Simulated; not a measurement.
input.yaml (unnamed code)

```yaml
crystal:
  lattice:
    - [0.0, 2.0190120702, 2.0190120702]
    - [2.0190120702, 0.0, 2.0190120702]
    - [2.0190120702, 2.0190120702, 0.0]
  atoms:
    - { symbol: W, position: [0.0, 0.0, 0.0] }
hamiltonian:
  xc: hse06
  pseudopotentials:
    kind: paw
    paw:
      W: "pseudopotentials/W.paw"
basis:
  ecutwfc: 420
  fft_grid_basis: typed
kpoints:
  mp_grid: { grid: [7, 7, 7], shift: [0, 0, 0] }
magnetization:
  spin_polarized: false
scf:
  occupations: { method: fermi_dirac, width: 0.1 }
output:
  write_density: true
  write_potential: true
  elf: true
  volumetric_format: npy
```

Terminal output

```
Engine: dft, aarch64-unknown-linux-gnu
Pseudopotentials: kind: paw
Pseudopotential: W, paw, valence charge 14, recommended cutoff 420 eV (normal) 
Functional definition: HSE06
  parameter a = 0.25
  parameter omega = 0.11/bohr
  exchange = pbe_x - a*pbe_x_sr(omega) + a*exact_x_sr(omega)
  correlation = pbe_c
Crystal: 1 atoms, lattice volume = 16.461 Å³
Basis set: ecut = 420 eV, 331 PW (Γ)
Bands: 11, of which v1, the nominal top of the filled ones, is band 7 counted from 1 (6 counted from 0)
Symmetry: 48 space group operations
Space group: Fm-3m (ITA 225), of the structure as read, at distance tolerance 2.5e-5 Å
k-points: 20 of 343
Non-local potential: W, projectors of the file, l = 0: 3, l = 1: 2, l = 2: 2, l = 3: 1
PAW form: soft (Blöchl's): semilocal exchange-correlation on the pseudo side does not see the compensation charge
PAW frozen core: W, regenerated for the run's functional, and the local potential with it (the file was generated under x = pbe(κ = 0.804, μ = 0.2195149727645171), c = pbe(β = 0.06672455060314922))
PAW one-centre angular grid: W, 590 points (default); XC on 64 Gauss nodes
Initial density: superposition of atomic densities (neutral atoms: chi_scale 0, normalization atom), corrected by the library's trained network
Initial wavefunctions: pseudopotential atomic-orbital guess
Functional: x = pbe(κ = 0.804, μ = 0.2195149727645171), c = pbe(β = 0.06672455060314922), warm-up for x = pbe(κ = 0.804, μ = 0.2195149727645171) + 0.25 (exact − pbe) at short range (hse, ω = 0.20786987370883472 Å⁻¹), c = pbe(β = 0.06672455060314922); HSE06 as pw.x's `hse` composes it (authors' and Libxc's form: `xc: wpbeh`)
SCF iter   1: F=—  HF=-10384.336133 eV  |F-HF|=—  |Δ(HF+E_count)|=         —  Δρ=4.76e-3  dr2=2.95e-3  ethr=1.77e-3  ⟨swp⟩=6.2  Hψ=846  notcnv=0
iter 2 solved again at ethr=6.75e-7 eV; its pass at ethr=2.11e-5 eV (dr2=9.45e-5 eV) is discarded
SCF iter   2: F=—  HF=-10384.334888 eV  |F-HF|=—  |Δ(HF+E_count)|=   1.25e-3  Δρ=1.17e-3  dr2=9.31e-5  ethr=6.75e-7  ⟨swp⟩=2.0  Hψ=849  notcnv=0
SCF iter   3: F=—  HF=-10384.334886 eV  |F-HF|=—  |Δ(HF+E_count)|=   2.69e-6  Δρ=4.07e-4  dr2=1.05e-5  ethr=6.65e-7  ⟨swp⟩=2.0  Hψ=368  notcnv=0
SCF iter   4: F=—  HF=-10384.334889 eV  |F-HF|=—  |Δ(HF+E_count)|=   3.91e-6  Δρ=3.13e-5  dr2=4.96e-8  ethr=7.51e-8  ⟨swp⟩=2.0  Hψ=744  notcnv=0
SCF iter   5: F=—  HF=-10384.334889 eV  |F-HF|=—  |Δ(HF+E_count)|=   5.11e-8  Δρ=2.82e-6  dr2=1.03e-9  ethr=3.54e-10  ⟨swp⟩=3.0  Hψ=435  notcnv=0
SCF iter   6: F=-10384.334889 eV  HF=-10384.334889 eV  |F-HF|=5.46e-12  |Δ(HF+E_count)|=  3.38e-10  Δρ=2.62e-7  dr2=9.11e-12  ethr=7.35e-12  ⟨swp⟩=2.7  Hψ=386  notcnv=0
SCF 1 converged in 6 iterations: F = -10384.334889 eV  dr2 = 9.11e-12
Initial density: handed on by an earlier stage of this run
Initial wavefunctions: those handed on with the density
Functional: x = pbe(κ = 0.804, μ = 0.2195149727645171) + 0.25 (exact − pbe) at short range (hse, ω = 0.20786987370883472 Å⁻¹), c = pbe(β = 0.06672455060314922); HSE06 as pw.x's `hse` composes it (authors' and Libxc's form: `xc: wpbeh`)
Exchange kernel: α = 0.2500, screened, ω = 0.2079 Å⁻¹, Wigner–Seitz truncation, v(0) = 1044.0197 eV·Å³, q-mesh 7×7×7, nearest image of the exchange supercell L = 19.99 Å, pair-density grid 12×12×12, without the augmentation charges, whose exchange is taken in its separable form by FFT convolution over the k-point mesh (sized by the pseudopotential files, 16×16×16 at the most), smooth part of the exact exchange by density-matrix convolution
Frozen-core exchange: fock
iter 1 solved again at ethr=1.33e-4 eV; its pass at ethr=1.00e-1 eV (dr2=1.86e-2 eV) is discarded
SCF iter   1: F=—  HF=-10385.093360 eV  |F-HF|=—  |Δ(HF+E_count)|=         —  Δρ=1.03e-2  dr2=2.10e-2  ethr=1.33e-4  ⟨swp⟩=3.0  Hψ=904  notcnv=0
SCF iter   2: F=—  HF=-10385.084089 eV  |F-HF|=—  |Δ(HF+E_count)|=   9.27e-3  Δρ=2.58e-3  dr2=2.12e-3  ethr=1.33e-4  ⟨swp⟩=3.0  Hψ=493  notcnv=0
SCF iter   3: F=—  HF=-10385.090947 eV  |F-HF|=—  |Δ(HF+E_count)|=   6.86e-3  Δρ=2.24e-3  dr2=6.20e-4  ethr=4.65e-6  ⟨swp⟩=3.0  Hψ=478  notcnv=0
SCF iter   4: F=—  HF=-10385.090766 eV  |F-HF|=—  |Δ(HF+E_count)|=   1.82e-4  Δρ=7.23e-4  dr2=5.81e-5  ethr=3.56e-6  ⟨swp⟩=3.0  Hψ=421  notcnv=0
SCF iter   5: F=-10385.090926 eV  HF=-10385.090928 eV  |F-HF|=2.04e-6  |Δ(HF+E_count)|=   1.63e-4  Δρ=2.30e-4  dr2=6.50e-6  ethr=2.06e-7  ⟨swp⟩=3.0  Hψ=427  notcnv=0
SCF 2 stopped early in 5 iterations: F = -10385.090926 eV  dr2 = 6.50e-6
hybrid outer 1: dexx = +8.441e-3 eV, tail = 1.84e-5 eV
Exchange kernel: α = 0.2500, screened, ω = 0.2079 Å⁻¹, Wigner–Seitz truncation, v(0) = 1044.0197 eV·Å³, q-mesh 7×7×7, nearest image of the exchange supercell L = 19.99 Å, pair-density grid 12×12×12, without the augmentation charges, whose exchange is taken in its separable form by FFT convolution over the k-point mesh (sized by the pseudopotential files, 16×16×16 at the most), smooth part of the exact exchange by density-matrix convolution
Frozen-core exchange: fock
SCF iter   1: F=—  HF=-10385.090931 eV  |F-HF|=—  |Δ(HF+E_count)|=         —  Δρ=1.08e-4  dr2=1.12e-6  ethr=6.59e-7  ⟨swp⟩=3.5  Hψ=529  notcnv=0
iter 2 solved again at ethr=4.54e-10 eV; its pass at ethr=7.42e-9 eV (dr2=6.35e-8 eV) is discarded
SCF iter   2: F=—  HF=-10385.090931 eV  |F-HF|=—  |Δ(HF+E_count)|=   4.97e-7  Δρ=4.15e-5  dr2=1.48e-7  ethr=4.54e-10  ⟨swp⟩=2.0  Hψ=874  notcnv=0
SCF iter   3: F=-10385.090931 eV  HF=-10385.090931 eV  |F-HF|=3.22e-9  |Δ(HF+E_count)|=   4.04e-7  Δρ=1.16e-5  dr2=1.32e-8  ethr=4.50e-10  ⟨swp⟩=3.0  Hψ=438  notcnv=0
SCF 3 converged in 3 iterations: F = -10385.090931 eV  dr2 = 1.32e-8
hybrid outer 2: dexx = +5.840e-7 eV, tail = 3.12e-8 eV, Δε = 4.37e-3 eV (about 2.63e-4 eV left of the loop's levels)
hybrid SCF converged: 2 outer / 8 inner (+6 warm-up), last move |dexx| = 5.84e-7 eV, tail = 3.12e-8 eV
Stability not checked: this state was not tested for a lower state beside it, because the functional holds exact exchange (a hybrid, or Hartree-Fock), whose exchange loop this test does not read (fock_operator; see scf.lower_state_search)
Free energy (F): -10385.090931 eV
Frozen-core exchange: fock
Harris-Foulkes:  -10385.090931 eV  (|F-HF|=3.22e-9)
Internal energy: -10385.057614 eV  (E = F + TS)
E sigma→0 (E₀):  -10385.074273 eV
Entropy (-TS):   -0.033317 eV (-33.317 meV/atom)
Fermi energy:    21.052720 eV
--- Per-component energies (eV) ---
  E_band       = -121.674170
  E_kinetic    = 447.319707
  E_local      = -619.280446  (includes V_loc(G=0)·N_el)
  E_nonlocal   = 1.104062
  E_hartree    = 219.454710
  E_xc         = -211.770042
  E_vxc        = -188.725571  (∫ρ·V_xc dr)
  E_exx        = -40.223129  (= α·E_x^exact, valence–valence)
  E_paw        = -8576.471285  (= ΣΔE_a)
  E_vpaw       = -120.553731  (= ΣTr[D̂ρ^β])
  E_aug_tail   = -0.000055  (compensation charges beyond the density's cutoff)
  E_ewald      = -1602.268298
  E_core_change = -2.922838  (= ΣΔE_core)
  E_smearing   = -0.033317  (= −TS)
  E_closure    = -0.000000  (closes the sum)
  Σ components = -10385.090931   (vs F -10385.090931, Δ=0.00e0)
--- Band table (eV; the first three rows and the last of 20) ---
  k-point 0: bands = ["-56.5959", "-18.7541", "-18.7541", "-18.7541", "10.8432", "20.4517", "20.4517", "20.4517", "24.3109"]
  k-point 1: bands = ["-56.5724", "-19.0195", "-18.7863", "-18.7863", "11.7908", "19.7363", "20.8691", "20.8691", "23.9892"]
  k-point 2: bands = ["-56.5190", "-19.5882", "-18.8567", "-18.8567", "13.7708", "19.1843", "20.9363", "20.9363", "24.6604"]
  k-point 19: bands = ["-56.4309", "-19.6647", "-19.5849", "-19.1699", "16.8355", "17.7283", "19.2944", "23.1861", "26.7779"]
  guard bands above this table: 2 of the run's 11 bands. The solve was not asked for them (output.publish_guard_bands: true or output.eigenvalues: true publishes all)
```

Command:

```sh
dft run input.yaml --threads 4 --pin off --max-ram 8192MiB --backend cpu --events-out ev --progress --plain --runs-dir out
```

On 4 threads of Arm Neoverse V1 (shared host) this took about 3.5 s of wall time and 9.1 s of CPU time, with 0.69 GiB at the peak.
